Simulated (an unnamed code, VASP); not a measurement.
## One calculation of GaN, two programs

POSCAR

```
GaN
1.0
    3.1270000000      0.0000000000      0.0000000000
   -1.5635000000      2.7080614376      0.0000000000
    0.0000000000      0.0000000000     28.0000000000
Ga N
1 1
Direct
    0.3333333333      0.6666666667      0.5127500000
    0.6666666667      0.3333333333      0.4872500000
```

File INCAR.step1:

```
SYSTEM = GaN
ALGO = Normal
DIPOL = 0.5 0.5 0.500
EDIFF = 1E-4
ENCUT = 520
GGA = PE
IDIPOL = 3
ISMEAR = 0
LASPH = .True.
LCHARG = .False.
LDIPOL = .True.
LREAL = .False.
LWAVE = .True.
NBANDS = 16
NELM = 100
PREC = Accurate
SIGMA = 0.02
```

The input INCAR.step2:

```
SYSTEM = GaN
ALGO = Normal
DIPOL = 0.5 0.5 0.500
EDIFF = 1E-6
ENCUT = 520
IDIPOL = 3
ISIF = 2
ISMEAR = 0
ISTART = 1
LASPH = .True.
LCHARG = .False.
LDIPOL = .True.
LMIXTAU = .True.
LREAL = .False.
LWAVE = .False.
METAGGA = R2SCAN
NBANDS = 16
NELM = 100
PREC = Accurate
SIGMA = 0.02
```

The input KPOINTS:

```
k-points
0
Gamma
  9 9 1
  0 0 0
```

Input for the unnamed code:

```yaml
crystal:
  lattice:
    - [3.127, 0.0, 0.0]
    - [-1.5635, 2.7080614376, 0.0]
    - [0.0, 0.0, 28.0]
  atoms:
    - { symbol: Ga, position: [0.3333333333, 0.6666666667, 0.51275] }
    - { symbol: "N", position: [0.6666666667, 0.3333333333, 0.48725] }
  periodic: [true, true, false]
basis:
  ecutwfc: 500
kpoints:
  mp_grid: { grid: [9, 9, 1] }
hamiltonian:
  xc: r2scan
scf:
  occupations: { method: gaussian, width: 0.02 }
output:
  forces: true
  stress: true
  eigenvalues: true
```

Alike in both runs: task single point; functional r2SCAN; k mesh 9 × 9 × 1; occupations gaussian, width 0.02 eV; no spin polarisation.

```csv
,VASP,unnamed code
version,VASP 6.6.1,unnamed code
potentials or method,"VASP PAW PBE potentials, release 64 (Ga_d, N)","scalar-relativistic, plane waves, PAW"
plane-wave cutoff (eV),520,500
valence electrons in the cell,18,18
```

VASP gave:

* gap on the k mesh at the Fermi level (eV): 1.14
* least direct gap on the mesh (eV): 1.14
* rms of the force components (eV/Å): 2.100

**Question.** What did the unnamed code give for the same quantities?

**Answer.** gap on the k mesh at the Fermi level (eV): 1.16; least direct gap on the mesh (eV): 1.16; rms of the force components (eV/Å): 2.132.

Atom by atom the forces differ by 0.032 eV/Å (rms over components). The functional is the same, so the differences come from potentials, cutoffs and numerics.

Caveats: the PAW data sets were made with another functional, which shifts forces and pressure a little (VASP). r2SCAN opens gaps a little over a GGA but as a rule still falls short of measured ones.

Run times:

- unnamed code: 14 s of wall time on 1 thread of an Arm Neoverse V1, started by `dft run input.yaml --threads 1 --pin off --max-ram 3072MiB --backend cpu --events-out ev --progress --plain --runs-dir out`.

Each run was timed once on a host shared with other jobs, which can slow it. A run may also have computed things that aren't shown. The unnamed code was a development build.
